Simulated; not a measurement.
The calculation used an electronic-structure code, DFT PBE, scalar-relativistic, plane waves, PAW. All cells share a 420 eV cutoff and Γ-centred k meshes spaced at most about 0.3 Å⁻¹ (about 0.25 or finer for metals, 2π included). No spin polarisation.

All energies are static (0 K, no zero-point motion).

Two relaxed structures of Zr2GeW2:

A.

```
Zr Ge W
1.0
    -2.15324    2.15324    5.89740
     2.15324   -2.15324    5.89740
     2.15324    2.15324   -5.89740
Zr Ge W
2 1 2
Cartesian
  0.0000 2.1532 2.9487
  2.1532 0.0000 2.9487
  0.0000 0.0000 0.0000
  0.0000 0.0000 4.7292
  0.0000 0.0000 7.0656
```

B.

```
Zr Ge W
1.0
     4.81866    0.00000    0.00000
    -2.40933    4.17308    0.00000
     0.00000    0.00000    7.44458
Zr Ge W
2 1 2
Direct
  0.33333 0.66667 0.50000
  0.66667 0.33333 0.50000
  0.00000 0.00000 0.00000
  0.00000 0.00000 0.34079
  0.00000 0.00000 0.65921
```

Question: Which would you expect to be lower, and how large is the difference?

Answer: A is lower, by 260 meV/atom. A has space group I4/mmm (No. 139), 21.9 Å³/atom and no gap on its mesh; B has space group P6/mmm (No. 191), 29.9 Å³/atom and no gap. Counting W or Zr atoms around Ge (for each partner element, those within 1.25 times its shortest distance or 1.15 times the sum of covalent radii, where it is the nearest in units of that sum or under 1.3), A has Ge 16 and B has Ge 2. The denser one is the lower, and pressure would at first widen the difference. Even the lower one lies +1.09 eV/atom against the reference forms of the elements (uncorrected), so neither is stable at this level. Both come from invented guesses. The lowest form computed isn't among them: it has space group P4/mbm (No. 127), 19.6 Å³/atom and lies 0.92 eV/atom below the best shown.

Spin–orbit coupling, which can matter for W, is left out. Cells relaxed within their symmetry can be saddle points. Some types were kept out of the candidates beforehand, so the set may lack a known form.
